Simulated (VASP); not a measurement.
Crystal: CdAu.

```
Cd Au
1.0
     0.00000    2.55280    2.55280
     2.55280    0.00000    2.55280
     2.55280    2.55280    0.00000
Cd Au
1 1
Direct
  0.00000 0.00000 0.00000
  0.50000 0.50000 0.50000
```

The cell was built by a generator and needn't be a form met in nature.

Base run:

```yaml
Program: VASP 6.6.1
Functional: PBE
Potentials_or_basis: VASP PAW PBE potentials, release 64 (Cd, Au)
Cutoff: 520 eV
k_mesh: 6 × 6 × 6
Occupations: methfessel-paxton, width 0.0687 eV
Spin: no spin polarisation
```

Its results: band gap on the k mesh none (metal or under the smearing width); pressure 49.1 GPa.

The run is repeated on the same cell with these changes: functional from PBE to LDA; potentials or basis from VASP PAW PBE potentials, release 64 (Cd, Au) to VASP PAW LDA potentials, release 64 (Cd, Au). What comes out?

Band gap on the k mesh none (metal or under the smearing width); pressure 35.8 GPa.

Caveats: the pressure on the cell as given is tens of GPa.

Wall times with 2 atoms in the input: LDA single point, 13 s; PBE single point, 26 s. They ran on one MPI rank of AMD EPYC 7R43 (Zen 3). Launch command: `mpirun -np 1 vasp_std > vasp.out`. Each time covers all that its run computed. The hosts were shared with other jobs, which can slow a run.
